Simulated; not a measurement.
# ThTe (CsCl type): zero-pressure volume and bulk modulus with BLYP + D3(BJ)

What volume and stiffness does BLYP + D3(BJ) give for ThTe (CsCl type)?

Computed with an electronic-structure code (DFT BLYP + D3(BJ), scalar-relativistic, plane waves, PAW, unless a step's input says otherwise).

## Step 1: The starting structure

The structure is cubic, space group Pm-3m (No. 221). Conventional cell: a = 3.827 Å, b = 3.827 Å, c = 3.827 Å, α = 90.00°, β = 90.00°, γ = 90.00°. Th (site symmetry m-3m) has 8 Te at 3.31 Å as nearest neighbours. Around Te (site symmetry m-3m) lie 8 Th at 3.31 Å.

Coordinates:

```cif
data_structure
_symmetry_space_group_name_H-M 'P 1'
_symmetry_Int_Tables_number 1
_cell_length_a 3.8270
_cell_length_b 3.8270
_cell_length_c 3.8270
_cell_angle_alpha 90.000
_cell_angle_beta 90.000
_cell_angle_gamma 90.000
_cell_volume 56.05
loop_
_atom_site_label
_atom_site_type_symbol
_atom_site_fract_x
_atom_site_fract_y
_atom_site_fract_z
_atom_site_occupancy
Th1 Th 0.00000 0.00000 0.00000 1
Te1 Te 0.50000 0.50000 0.50000 1
```

At PBE, an earlier run found 1.43 GPa for this cell of 28.025 Å³/atom (6×6×6 mesh), metallic.

## Step 2: At the given cell

The input, input.yaml:

```yaml
crystal:
  lattice:
    - [3.8270006763, 0.0, 0.0]
    - [0.0, 3.8270006763, 0.0]
    - [0.0, 0.0, 3.8270006763]
  atoms:
    - { symbol: Th, position: [0.0, 0.0, 0.0] }
    - { symbol: Te, position: [0.5, 0.5, 0.5] }
basis:
  ecutwfc: 420
  ecutrho_ratio: 4
kpoints:
  mp_grid: { grid: [6, 6, 6] }
hamiltonian:
  xc: blyp
  dispersion: d3bj
scf:
  occupations: { method: gaussian, width: 0.05 }
output:
  forces: true
  stress: true
  eigenvalues: true
```

On the command line:

```bash
$ dft run input.yaml --threads 4 --pin off --max-ram 6144MiB --backend cpu --events-out ev --progress --plain --runs-dir out
```

Standard output, cut to the lines that bear on the results:

```text
Warning: RAYON_NUM_THREADS=4 ignored (pool sized by the plan → 4); use --threads N
[...]
Pseudopotentials: kind: paw
Pseudopotential: Th, paw, valence charge 12, recommended cutoff 420 eV (normal), Th.paw
Pseudopotential: Te, paw, valence charge 16, recommended cutoff 420 eV (normal), Te.paw
Functional definition: BLYP
[...]
Crystal: 2 atoms, lattice volume = 56.050 Å³
Basis set: ecut = 420 eV, 1045 PW (Γ), exchange–correlation on 54×54×54 points (8 copies of the dense FFT grid, shifted against one another)
Bands: 18, of which v1, the nominal top of the filled ones, is band 14 counted from 1 (13 counted from 0)
Symmetry: 48 space group operations
Space group: Pm-3m (ITA 221), of the structure as read, at distance tolerance 3.8e-5 Å
k-points: 20 of 216
[...]
SCF iter   1: F=—  HF=-20267.197938 eV  |F-HF|=—  |Δ(HF+E_count)|=         —  Δρ=8.60e-3  dr2=3.71e-2  ethr=1.77e-3  ⟨swp⟩=5.6  Hψ=1638  notcnv=0
[...]
SCF iter   6: F=-20267.195179 eV  HF=-20267.195179 eV  |F-HF|=3.25e-8  |Δ(HF+E_count)|=   6.33e-7  Δρ=8.19e-6  dr2=2.38e-8  ethr=3.57e-10  ⟨swp⟩=7.5  Hψ=1847  notcnv=0
[...]
SCF converged after 6 iterations
Free energy (F): -20267.195179 eV
[...]
E sigma→0 (E₀):  -20267.195179 eV
Fermi energy:    16.253953 eV
[...]
--- Forces (eV/Å), atoms counted from 1 ---
  atom   1  Th    -0.00000000     0.00000000     0.00000000
  atom   2  Te     0.00000000     0.00000000    -0.00000000
[...]
--- Stress (GPa, compression-positive) ---
       -0.217362       0.000000       0.000000
        0.000000      -0.217362       0.000000
        0.000000       0.000000      -0.217362
  P = ⅓ Tr σ = -0.2174 GPa (-2.174 kbar)
--- Band table (eV; the first three rows and the last of 20) ---
  k-point 0: bands = ["-24.0980", "-21.2118", "-21.2118", "-21.2118", "-21.2068", "-21.2068", "-1.7154", "-1.7154", "-1.7154", "3.0144", "14.1605", "14.1605", "14.1605", "14.2141", "14.2141", "17.4791", "17.4791", "17.4791"]
[...]
```

It took 0.43 s on 4 threads of Intel Xeon 6975P-C (Granite Rapids), shared host; peak memory 0.41 GiB.

In short: volume 28.025 Å³/atom, pressure -0.22 GPa, no gap.

## Step 3: Stepping to 27.913 Å³/atom

input.yaml, as its differences from that of step 2:

```diff
@@ -2,5 +2,5 @@
   lattice:
-    - [3.8270006763, 0.0, 0.0]
-    - [0.0, 3.8270006763, 0.0]
-    - [0.0, 0.0, 3.8270006763]
+    - [3.82189119, 0.0, 0.0]
+    - [0.0, 3.82189119, 0.0]
+    - [0.0, 0.0, 3.82189119]
   atoms:
```

On the command line:

```bash
$ dft run input.yaml --threads 4 --pin off --max-ram 6144MiB --backend cpu --events-out ev --progress --plain --runs-dir out
```

Standard output, cut to the lines that bear on the results:

```text
Warning: RAYON_NUM_THREADS=4 ignored (pool sized by the plan → 4); use --threads N
[...]
[... 4 set-up lines as earlier in the session ...]
[...]
Crystal: 2 atoms, lattice volume = 55.826 Å³
Basis set: ecut = 420 eV, 1045 PW (Γ), exchange–correlation on 54×54×54 points (8 copies of the dense FFT grid, shifted against one another)
Bands: 18, of which v1, the nominal top of the filled ones, is band 14 counted from 1 (13 counted from 0)
[... 2 set-up lines as earlier in the session ...]
k-points: 20 of 216
[...]
SCF iter   1: F=—  HF=-20267.197898 eV  |F-HF|=—  |Δ(HF+E_count)|=         —  Δρ=8.60e-3  dr2=3.68e-2  ethr=1.77e-3  ⟨swp⟩=5.7  Hψ=1643  notcnv=0
[...]
SCF iter   6: F=-20267.195235 eV  HF=-20267.195235 eV  |F-HF|=3.43e-8  |Δ(HF+E_count)|=   6.45e-7  Δρ=8.32e-6  dr2=2.42e-8  ethr=3.57e-10  ⟨swp⟩=7.7  Hψ=1837  notcnv=0
[...]
SCF converged after 6 iterations
Free energy (F): -20267.195235 eV
[...]
E sigma→0 (E₀):  -20267.195235 eV
Fermi energy:    16.325198 eV
[...]
--- Forces (eV/Å), atoms counted from 1 ---
  atom   1  Th    -0.00000000    -0.00000000    -0.00000000
  atom   2  Te     0.00000000    -0.00000000     0.00000000
[...]
--- Stress (GPa, compression-positive) ---
        0.131919       0.000000       0.000000
        0.000000       0.131919       0.000000
        0.000000       0.000000       0.131919
  P = ⅓ Tr σ = 0.1319 GPa (1.319 kbar)
--- Band table (eV; the first three rows and the last of 20) ---
  k-point 0: bands = ["-24.0151", "-21.1442", "-21.1442", "-21.1442", "-21.1391", "-21.1391", "-1.6332", "-1.6332", "-1.6332", "3.0679", "14.2335", "14.2335", "14.2335", "14.2740", "14.2740", "17.5581", "17.5581", "17.5581"]
[...]
```

Wall time 0.42 s (4 threads of Intel Xeon 6975P-C (Granite Rapids), shared host); peak memory 0.42 GiB.

Result: volume 27.913 Å³/atom, pressure 0.13 GPa, a metal on this mesh.

## Step 4: Stepping to 27.955 Å³/atom

input.yaml, as its differences from that of step 3:

```diff
@@ -2,5 +2,5 @@
   lattice:
-    - [3.82189119, 0.0, 0.0]
-    - [0.0, 3.82189119, 0.0]
-    - [0.0, 0.0, 3.82189119]
+    - [3.823809365, 0.0, 0.0]
+    - [0.0, 3.823809365, 0.0]
+    - [0.0, 0.0, 3.823809365]
   atoms:
```

On the command line:

```bash
$ dft run input.yaml --threads 4 --pin off --max-ram 6144MiB --backend cpu --events-out ev --progress --plain --runs-dir out
```

Standard output, cut to the lines that bear on the results:

```text
Warning: RAYON_NUM_THREADS=4 ignored (pool sized by the plan → 4); use --threads N
[...]
[... 4 set-up lines as earlier in the session ...]
[...]
Crystal: 2 atoms, lattice volume = 55.910 Å³
Basis set: ecut = 420 eV, 1045 PW (Γ), exchange–correlation on 54×54×54 points (8 copies of the dense FFT grid, shifted against one another)
Bands: 18, of which v1, the nominal top of the filled ones, is band 14 counted from 1 (13 counted from 0)
[... 2 set-up lines as earlier in the session ...]
k-points: 20 of 216
[...]
SCF iter   1: F=—  HF=-20267.197974 eV  |F-HF|=—  |Δ(HF+E_count)|=         —  Δρ=8.60e-3  dr2=3.69e-2  ethr=1.77e-3  ⟨swp⟩=5.6  Hψ=1638  notcnv=0
[...]
SCF iter   6: F=-20267.195284 eV  HF=-20267.195283 eV  |F-HF|=3.20e-8  |Δ(HF+E_count)|=   6.20e-7  Δρ=8.10e-6  dr2=2.33e-8  ethr=3.57e-10  ⟨swp⟩=7.5  Hψ=1844  notcnv=0
[...]
SCF converged after 6 iterations
Free energy (F): -20267.195284 eV
[...]
E sigma→0 (E₀):  -20267.195284 eV
Fermi energy:    16.298462 eV
[...]
--- Forces (eV/Å), atoms counted from 1 ---
  atom   1  Th    -0.00000000     0.00000000     0.00000000
  atom   2  Te     0.00000000    -0.00000000     0.00000000
[...]
--- Stress (GPa, compression-positive) ---
       -0.000203       0.000000      -0.000000
        0.000000      -0.000203       0.000000
        0.000000       0.000000      -0.000203
  P = ⅓ Tr σ = -0.0002 GPa (-0.002 kbar)
--- Band table (eV; the first three rows and the last of 20) ---
  k-point 0: bands = ["-24.0463", "-21.1696", "-21.1696", "-21.1696", "-21.1646", "-21.1646", "-1.6641", "-1.6641", "-1.6641", "3.0478", "14.2060", "14.2060", "14.2060", "14.2515", "14.2515", "17.5284", "17.5284", "17.5284"]
[...]
```

Run time: 0.43 s. Hardware: 4 threads of Intel Xeon 6975P-C (Granite Rapids), shared host; peak memory 0.43 GiB.

Result: volume 27.955 Å³/atom, pressure 0.00 GPa, metallic.

## Step 5: Volume × 0.98 of the new zero

input.yaml, as its differences from that of step 4:

```diff
@@ -2,5 +2,5 @@
   lattice:
-    - [3.823809365, 0.0, 0.0]
-    - [0.0, 3.823809365, 0.0]
-    - [0.0, 0.0, 3.823809365]
+    - [3.7981454416, 0.0, 0.0]
+    - [0.0, 3.7981454416, 0.0]
+    - [0.0, 0.0, 3.7981454416]
   atoms:
```

On the command line:

```bash
$ dft run input.yaml --threads 4 --pin off --max-ram 6144MiB --backend cpu --events-out ev --progress --plain --runs-dir out
```

Standard output, cut to the lines that bear on the results:

```text
Warning: RAYON_NUM_THREADS=4 ignored (pool sized by the plan → 4); use --threads N
[...]
[... 4 set-up lines as earlier in the session ...]
[...]
Crystal: 2 atoms, lattice volume = 54.792 Å³
Basis set: ecut = 420 eV, 1045 PW (Γ), exchange–correlation on 54×54×54 points (8 copies of the dense FFT grid, shifted against one another)
Bands: 18, of which v1, the nominal top of the filled ones, is band 14 counted from 1 (13 counted from 0)
[... 2 set-up lines as earlier in the session ...]
k-points: 20 of 216
[...]
SCF iter   1: F=—  HF=-20267.190912 eV  |F-HF|=—  |Δ(HF+E_count)|=         —  Δρ=8.65e-3  dr2=3.51e-2  ethr=1.77e-3  ⟨swp⟩=5.7  Hψ=1660  notcnv=0
[...]
SCF iter   6: F=-20267.188949 eV  HF=-20267.188949 eV  |F-HF|=2.98e-8  |Δ(HF+E_count)|=   5.45e-7  Δρ=7.84e-6  dr2=2.13e-8  ethr=3.57e-10  ⟨swp⟩=7.7  Hψ=1838  notcnv=0
[...]
SCF converged after 6 iterations
Free energy (F): -20267.188949 eV
[...]
E sigma→0 (E₀):  -20267.188949 eV
Fermi energy:    16.657685 eV
[...]
--- Forces (eV/Å), atoms counted from 1 ---
  atom   1  Th    -0.00000000     0.00000000     0.00000000
  atom   2  Te     0.00000000     0.00000000     0.00000000
[...]
--- Stress (GPa, compression-positive) ---
        1.843312       0.000000       0.000000
        0.000000       1.843312       0.000000
        0.000000       0.000000       1.843312
  P = ⅓ Tr σ = 1.8433 GPa (18.433 kbar)
--- Band table (eV; the first three rows and the last of 20) ---
  k-point 0: bands = ["-23.6251", "-20.8256", "-20.8256", "-20.8256", "-20.8204", "-20.8204", "-1.2467", "-1.2467", "-1.2467", "3.3200", "14.5559", "14.5559", "14.5781", "14.5781", "14.5781", "17.9295", "17.9295", "17.9295"]
[...]
```

It took 0.42 s on 4 threads of Intel Xeon 6975P-C (Granite Rapids), shared host; peak memory 0.42 GiB.

Result: volume 27.396 Å³/atom, pressure 1.84 GPa, a metal on this mesh.

## Step 6: Volume × 1.02 of the new zero

input.yaml, as its differences from that of step 5:

```diff
@@ -2,5 +2,5 @@
   lattice:
-    - [3.7981454416, 0.0, 0.0]
-    - [0.0, 3.7981454416, 0.0]
-    - [0.0, 0.0, 3.7981454416]
+    - [3.8491333438, 0.0, 0.0]
+    - [0.0, 3.8491333438, 0.0]
+    - [0.0, 0.0, 3.8491333438]
   atoms:
```

On the command line:

```bash
$ dft run input.yaml --threads 4 --pin off --max-ram 6144MiB --backend cpu --events-out ev --progress --plain --runs-dir out
```

Standard output, cut to the lines that bear on the results:

```text
Warning: RAYON_NUM_THREADS=4 ignored (pool sized by the plan → 4); use --threads N
[...]
[... 4 set-up lines as earlier in the session ...]
[...]
Crystal: 2 atoms, lattice volume = 57.028 Å³
Basis set: ecut = 420 eV, 1141 PW (Γ), exchange–correlation on 54×54×54 points (8 copies of the dense FFT grid, shifted against one another)
Bands: 18, of which v1, the nominal top of the filled ones, is band 14 counted from 1 (13 counted from 0)
[... 2 set-up lines as earlier in the session ...]
k-points: 20 of 216
[...]
SCF iter   1: F=—  HF=-20267.192800 eV  |F-HF|=—  |Δ(HF+E_count)|=         —  Δρ=8.56e-3  dr2=3.87e-2  ethr=1.77e-3  ⟨swp⟩=5.6  Hψ=1640  notcnv=0
[...]
SCF iter   6: F=-20267.189380 eV  HF=-20267.189380 eV  |F-HF|=3.87e-8  |Δ(HF+E_count)|=   7.28e-7  Δρ=9.06e-6  dr2=2.93e-8  ethr=3.57e-10  ⟨swp⟩=7.5  Hψ=1866  notcnv=0
[...]
SCF converged after 6 iterations
Free energy (F): -20267.189380 eV
[...]
E sigma→0 (E₀):  -20267.189380 eV
Fermi energy:    15.944983 eV
[...]
--- Forces (eV/Å), atoms counted from 1 ---
  atom   1  Th    -0.00000000     0.00000000    -0.00000000
  atom   2  Te     0.00000000    -0.00000000     0.00000000
[...]
--- Stress (GPa, compression-positive) ---
       -1.655596       0.000000       0.000000
        0.000000      -1.655596       0.000000
        0.000000       0.000000      -1.655596
  P = ⅓ Tr σ = -1.6556 GPa (-16.556 kbar)
--- Band table (eV; the first three rows and the last of 20) ---
  k-point 0: bands = ["-24.4534", "-21.5012", "-21.5012", "-21.5012", "-21.4963", "-21.4963", "-2.0676", "-2.0676", "-2.0676", "2.7858", "13.8489", "13.8489", "13.8489", "13.9577", "13.9577", "17.1404", "17.1404", "17.1404"]
[...]
```

Wall time 0.43 s (4 threads of Intel Xeon 6975P-C (Granite Rapids), shared host); peak memory 0.42 GiB.

In short: volume 28.514 Å³/atom, pressure -1.66 GPa, metallic.

## Step 7: Volume × 0.96 of the new zero

input.yaml, as its differences from that of step 6:

```diff
@@ -2,5 +2,5 @@
   lattice:
-    - [3.8491333438, 0.0, 0.0]
-    - [0.0, 3.8491333438, 0.0]
-    - [0.0, 0.0, 3.8491333438]
+    - [3.7721299304, 0.0, 0.0]
+    - [0.0, 3.7721299304, 0.0]
+    - [0.0, 0.0, 3.7721299304]
   atoms:
```

On the command line:

```bash
$ dft run input.yaml --threads 4 --pin off --max-ram 6144MiB --backend cpu --events-out ev --progress --plain --runs-dir out
```

Standard output, cut to the lines that bear on the results:

```text
Warning: RAYON_NUM_THREADS=4 ignored (pool sized by the plan → 4); use --threads N
[...]
[... 4 set-up lines as earlier in the session ...]
[...]
Crystal: 2 atoms, lattice volume = 53.674 Å³
Basis set: ecut = 420 eV, 1021 PW (Γ), exchange–correlation on 54×54×54 points (8 copies of the dense FFT grid, shifted against one another)
Bands: 18, of which v1, the nominal top of the filled ones, is band 14 counted from 1 (13 counted from 0)
[... 2 set-up lines as earlier in the session ...]
k-points: 20 of 216
[...]
SCF iter   1: F=—  HF=-20267.170523 eV  |F-HF|=—  |Δ(HF+E_count)|=         —  Δρ=8.70e-3  dr2=3.33e-2  ethr=1.77e-3  ⟨swp⟩=5.8  Hψ=1652  notcnv=0
[...]
SCF iter   6: F=-20267.169081 eV  HF=-20267.169081 eV  |F-HF|=9.09e-9  |Δ(HF+E_count)|=   3.16e-7  Δρ=7.82e-6  dr2=2.09e-8  ethr=3.57e-10  ⟨swp⟩=7.9  Hψ=1835  notcnv=0
[...]
SCF converged after 6 iterations
Free energy (F): -20267.169081 eV
[...]
E sigma→0 (E₀):  -20267.169081 eV
Fermi energy:    17.028900 eV
[...]
--- Forces (eV/Å), atoms counted from 1 ---
  atom   1  Th    -0.00000000     0.00000000     0.00000000
  atom   2  Te     0.00000000     0.00000000     0.00000000
[...]
--- Stress (GPa, compression-positive) ---
        3.894858       0.000000       0.000000
        0.000000       3.894858       0.000000
        0.000000       0.000000       3.894858
  P = ⅓ Tr σ = 3.8949 GPa (38.949 kbar)
--- Band table (eV; the first three rows and the last of 20) ---
  k-point 0: bands = ["-23.1894", "-20.4686", "-20.4686", "-20.4686", "-20.4633", "-20.4633", "-0.8147", "-0.8147", "-0.8147", "3.6034", "14.8714", "14.8714", "14.9662", "14.9662", "14.9662", "18.3443", "18.3443", "18.3443"]
[...]
```

It took 0.42 s on 4 threads of Intel Xeon 6975P-C (Granite Rapids), shared host; peak memory 0.42 GiB.

Read off: volume 26.837 Å³/atom, pressure 3.89 GPa, metallic.

## Step 8: Volume × 1.04 of the new zero

input.yaml, as its differences from that of step 7:

```diff
@@ -2,5 +2,5 @@
   lattice:
-    - [3.7721299304, 0.0, 0.0]
-    - [0.0, 3.7721299304, 0.0]
-    - [0.0, 0.0, 3.7721299304]
+    - [3.8741284166, 0.0, 0.0]
+    - [0.0, 3.8741284166, 0.0]
+    - [0.0, 0.0, 3.8741284166]
   atoms:
```

On the command line:

```bash
$ dft run input.yaml --threads 4 --pin off --max-ram 6144MiB --backend cpu --events-out ev --progress --plain --runs-dir out
```

Standard output, cut to the lines that bear on the results:

```text
Warning: RAYON_NUM_THREADS=4 ignored (pool sized by the plan → 4); use --threads N
[...]
[... 4 set-up lines as earlier in the session ...]
[...]
Crystal: 2 atoms, lattice volume = 58.146 Å³
Basis set: ecut = 420 eV, 1141 PW (Γ), exchange–correlation on 54×54×54 points (8 copies of the dense FFT grid, shifted against one another)
Bands: 18, of which v1, the nominal top of the filled ones, is band 14 counted from 1 (13 counted from 0)
[... 1 set-up line as earlier in the session ...]
Space group: Pm-3m (ITA 221), of the structure as read, at distance tolerance 3.9e-5 Å
k-points: 20 of 216
[...]
SCF iter   1: F=—  HF=-20267.176548 eV  |F-HF|=—  |Δ(HF+E_count)|=         —  Δρ=8.50e-3  dr2=4.04e-2  ethr=1.77e-3  ⟨swp⟩=5.6  Hψ=1634  notcnv=0
[...]
SCF iter   6: F=-20267.172538 eV  HF=-20267.172538 eV  |F-HF|=4.93e-8  |Δ(HF+E_count)|=   8.61e-7  Δρ=1.02e-5  dr2=3.72e-8  ethr=3.57e-10  ⟨swp⟩=7.7  Hψ=1924  notcnv=0
[...]
SCF converged after 6 iterations
Free energy (F): -20267.172538 eV
[...]
E sigma→0 (E₀):  -20267.172538 eV
Fermi energy:    15.600793 eV
[...]
--- Forces (eV/Å), atoms counted from 1 ---
  atom   1  Th     0.00000000    -0.00000000    -0.00000000
  atom   2  Te     0.00000000     0.00000000     0.00000000
[...]
--- Stress (GPa, compression-positive) ---
       -3.142116       0.000000       0.000000
       -0.000000      -3.142116       0.000000
        0.000000       0.000000      -3.142116
  P = ⅓ Tr σ = -3.1421 GPa (-31.421 kbar)
--- Band table (eV; the first three rows and the last of 20) ---
  k-point 0: bands = ["-24.8472", "-21.8210", "-21.8210", "-21.8210", "-21.8162", "-21.8162", "-2.4578", "-2.4578", "-2.4578", "2.5336", "13.5060", "13.5060", "13.5060", "13.6739", "13.6739", "16.7650", "16.7650", "16.7650"]
[...]
```

Wall time 0.43 s (4 threads of Intel Xeon 6975P-C (Granite Rapids), shared host); peak memory 0.41 GiB.

In short: volume 29.073 Å³/atom, pressure -3.14 GPa, no gap.

## Step 9: Energy and pressure against volume

Energies have the smearing extrapolated to zero and count from the lowest point.

| volume (Å³/atom) | energy (meV/atom) | pressure (GPa) |
| --- | --- | --- |
| 26.837 | 13.10 | 3.89 |
| 27.396 | 3.17 | 1.84 |
| 27.955 | 0.00 | 0.00 |
| 28.514 | 2.95 | -1.66 |
| 29.073 | 11.37 | -3.14 |

volume (Å³/atom), energy (meV/atom) and a bar:
```
    26.84       13.1 ##############################
    27.40        3.2 #######
    27.95        0.0 
    28.51        3.0 #######
    29.07       11.4 ##########################
```

## Step 10: Outcome

| quantity | value |
| --- | --- |
| V0 | 27.955 Å³/atom |
| B0 | 87 GPa |
| gap on the mesh | none (metal) |
| dispersion energy | -1375 meV/atom |
| time in all | 3 s |

In words: BLYP + D3(BJ) puts the minimum at 27.95 Å³/atom, -0.2 % from the cell given, which stood at 1.4 GPa under PBE, with a bulk modulus of 87 GPa. The PAW datasets were made for PBE. Spin–orbit coupling is left out, though the cell holds Th; in elements this heavy it can shift levels and gaps by tenths of an eV.
